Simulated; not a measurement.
**A strain series on ZrO2 (fluorite): uniaxial along x, other directions held**

ZrO2 built on the fluorite prototype, relaxed with r2SCAN, then strained (uniaxial along x, other directions held; changes of length per length, axes as in the cell below) with the atoms relaxed again within the symmetry that is left. Space group Fm-3m (No. 225), cubic; conventional cell a = 5.089 Å, 10.99 Å³ an atom. Around Zr lie 8 O at 2.20 Å; around O lie 4 Zr at 2.20 Å. (Simulation; spin polarisation is off.)

```
CELL_PARAMETERS angstrom
0.00000 2.54471 2.54471
2.54471 0.00000 2.54471
2.54471 2.54471 0.00000
ATOMIC_POSITIONS crystal
Zr 0.00000 0.00000 0.00000
O 0.25000 0.25000 0.25000
O 0.75000 0.75000 0.75000
```

Gaps are the least over each mesh (PBE 8×8×8, r2SCAN 8×8×8, HSE06 6×6×6 when unstrained) and the special points, which keep their unstrained names; stress is the change from the unstrained cell, compression positive.

```csv
strain (%),"gap, PBE (eV)","gap, r2SCAN (eV)","gap, HSE06 (eV)","edges, HSE06","stress along the strain, r2SCAN (GPa)","energy rise, r2SCAN (meV/atom)"
-2.0,3.166,3.694,4.786,X → Γ,+11.79,7.9
0.0,3.361,3.887,4.980,X → Γ,0.00,0.0
+1.75,3.163,3.681,4.765,X → Γ,-9.51,5.8
+2.03,3.130,3.646,4.729,X → Γ,-10.97,7.8
+5.0,2.770,3.269,4.333,X → Γ,-25.44,45.2
```

Between zero and the nearest strains the slope of the HSE06 gap against strain is +0.097 eV per percent for negative and -0.123 for positive strain; it falls either way, as happens when edge states split or other valleys take over.

The meshes of the hybrids are coarse, so their gaps aren't converged to the digits shown.

Time and hardware: 15 timed runs behind this (inputs of 3 atoms) took 0.56 s to 2.1 min of wall time each (median 2 s), on 2 to 4 threads of various AMD EPYC and Intel Xeon processors (where recorded), plus one NVIDIA H100 GPU for one of the runs. Some hosts were shared, and the program was a development build.
